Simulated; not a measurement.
All numbers below come from an electronic-structure code, DFT PBE, scalar-relativistic, plane waves, PAW. Settings: cutoff 420 eV, Γ-centred meshes spaced at most about 0.3 Å⁻¹, and about 0.25 Å⁻¹ or finer for metals (2π included), Gaussian smearing. No spin polarisation.

All energies are static (0 K, no zero-point motion).

Two forms of Sn2Te3O were relaxed alike.

A.

```
CELL_PARAMETERS angstrom
3.51160 2.02742 3.68874
-3.51160 2.02742 3.68874
0.00000 -4.05485 3.68874
ATOMIC_POSITIONS crystal
Sn 0.63385 0.63385 0.63385
Sn 0.36615 0.36615 0.36615
Te 0.00000 0.50000 0.00000
Te 0.50000 0.00000 0.00000
Te 0.00000 0.00000 0.50000
O 0.00000 0.00000 0.00000
```

B.

```
CELL_PARAMETERS angstrom
-3.08086 3.08086 5.09783
3.08086 -3.08086 5.09783
3.08086 3.08086 -5.09783
ATOMIC_POSITIONS crystal
Sn 0.75000 0.25000 0.50000
Sn 0.25000 0.75000 0.50000
Te 0.69455 0.69455 0.00000
Te 0.30545 0.30545 0.00000
Te 0.00000 0.00000 0.00000
O 0.50000 0.50000 0.00000
```

Question: Which is lower in energy, and by how much?

Answer: B is lower, by 198 meV/atom. A has space group R-3m (No. 166), 26.3 Å³/atom and no gap on its mesh; B has space group I4/mmm (No. 139), 32.3 Å³/atom and no gap. Counting O or Te atoms around Sn (for each partner element, those within 1.25 times its shortest distance or 1.15 times the sum of covalent radii, where it is the nearest in units of that sum or under 1.3), A has Sn 3 and B has Sn 4. The lower one is the more open, so pressure narrows the difference. Both come from invented guesses. The lowest form computed isn't among them: it has space group P4mm (No. 99), 30.7 Å³/atom and lies 220 meV/atom below the best shown.

Spin–orbit coupling, which can matter for Te, is left out. The zero gap of I4/mmm may come from the functional, which often closes small gaps. Cells relaxed within their symmetry can be saddle points. Some types were kept out of the candidates beforehand, so the set may lack a known form.
